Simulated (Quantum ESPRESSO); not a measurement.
Set up this calculation in Quantum ESPRESSO 7.5, as the native input.

```yaml
Task: single point
Functional: PBE
Potentials_or_basis: SSSP 1.3 efficiency PBE
Cutoff: 748 eV
Density_cutoff: 5987 eV
k_mesh: 6 × 6 × 6
Occupations: fermi-dirac, width 0.05 eV
Spin: no spin polarisation
Mixing_beta: 0.5
Most_SCF_iterations: 120
SCF_threshold: 8e-10 Ry
```

The system is TiBr3.

```
CELL_PARAMETERS angstrom
4.65611 0.00000 0.00000
0.00000 4.65611 0.00000
0.00000 0.00000 4.65611
ATOMIC_POSITIONS crystal
Ti 0.00000 0.00000 0.00000
Br 0.00000 0.50000 0.50000
Br 0.50000 0.00000 0.50000
Br 0.50000 0.50000 0.00000
```

The cell was built by a generator and needn't be a form met in nature.

The input as run:

pw.in

```
&CONTROL
  calculation = 'scf'
  prefix = 'pwscf'
  outdir = './tmp'
  pseudo_dir = './pseudo'
  tprnfor = .true.
  tstress = .true.
  disk_io = 'nowf'
/
&SYSTEM
  ibrav = 0
  nat = 4
  ntyp = 2
  ecutwfc = 55
  ecutrho = 440
  nbnd = 24
  occupations = 'smearing'
  smearing = 'fd'
  degauss = 0.00367493
/
&ELECTRONS
  conv_thr = 8d-10
  electron_maxstep = 120
  mixing_beta = 0.5
/
ATOMIC_SPECIES
Ti    47.8670 ti_pbe_v1.4.uspp.F.UPF
Br    79.9040 br_pbe_v1.4.uspp.F.UPF
CELL_PARAMETERS angstrom
   4.6561129100    0.0000000000    0.0000000000
   0.0000000000    4.6561129100    0.0000000000
   0.0000000000    0.0000000000    4.6561129100
ATOMIC_POSITIONS crystal
Ti     0.0000000000    0.0000000000    0.0000000000
Br     0.0000000000    0.5000000000    0.5000000000
Br     0.5000000000    0.0000000000    0.5000000000
Br     0.5000000000    0.5000000000    0.0000000000
K_POINTS automatic
6 6 6 0 0 0
```

Potentials or basis: SSSP 1.3 efficiency PBE.

Command:

```bash
$ OMP_NUM_THREADS=1 pw.x -in pw.in > pw.out
```

It gave:

```yaml
Pressure: -2.0 GPa
Band_gap_on_the_k_mesh: none (metal or under the smearing width)
```

Caveat: an odd number of electrons without spin polarisation forces a metal; a magnetic or distorted state may lie lower; semilocal functionals often make such compounds metallic where correlation or magnetic order opens a gap, which also shifts bond lengths.

Wall time 2.4 min on 1 thread of Intel(R) Xeon(R) Platinum 8259CL CPU @ 2.50GHz (Skylake/Cascade Lake), with other jobs on the host, peak memory 0.44 GiB.
